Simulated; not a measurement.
TiS:

```
Ti S
1.0
     3.24761    0.00000    0.00000
     0.00000    3.24761    0.00000
     0.00000    0.00000    3.24761
Ti S
1 1
Cartesian
  0.0000 0.0000 0.0000
  1.6238 1.6238 1.6238
```

The cell comes from a database or a generator and needn't be the stable form of this composition.

```yaml
Program: an electronic-structure code
Task: relaxation of cell and atoms
Functional: revPBE
Dispersion: D4
Potentials_or_basis: built-in PAW
Cutoff: "420 eV (not typed: the program's choice for these potentials)"
k_mesh: 8 × 8 × 8
Occupations: fermi-dirac, width 0.05 eV
Spin: no spin polarisation
```

At the start: volume 17.13 Å³/atom.

**Question.** Where does the relaxation end?

**Answer.** It ends after 6 steps and the volume is 13.73 Å³/atom (-19.8 %); space group Pm-3m (No. 221, to 0.05 Å).

Step by step:
```csv
step,energy change (eV),largest force (eV/Å),volume (Å³)
1,0.0000,0.0000,34.25
2,-0.4607,0.0000,29.48
3,-0.5050,0.0000,26.48
4,-0.5217,0.0000,27.58
5,-0.5219,0.0000,27.46
6,-0.5205,0.0000,27.46
```

Final structure:
```
Ti S
1.0
     3.01678    0.00000    0.00000
     0.00000    3.01678    0.00000
     0.00000    0.00000    3.01678
Ti S
1 1
Direct
  0.00000 0.00000 0.00000
  0.50000 0.50000 0.50000
```

Caveat: the volume moved by over 15 %; the plane-wave basis is chosen anew once the cell has moved, so the energies of steps on either side of that aren't comparable; pairwise dispersion overbinds metals, which lowers pressure and volume; the PAW data sets come from PBE, with cores solved anew for the run's functional, which leaves a small shift of forces and pressure.

The revPBE+D4 cell relaxation behind this (2 atoms in its input) took 13 s of wall time on 2 threads of Intel Xeon at 2.5 GHz (Skylake/Cascade Lake), with a peak memory of 0.35 GiB. Launch command: `dft run input.yaml --threads 2 --pin off --max-ram 5632MiB --backend cpu --events-out ev --progress --plain --runs-dir out`. The host was shared with other jobs. The program was a development build.
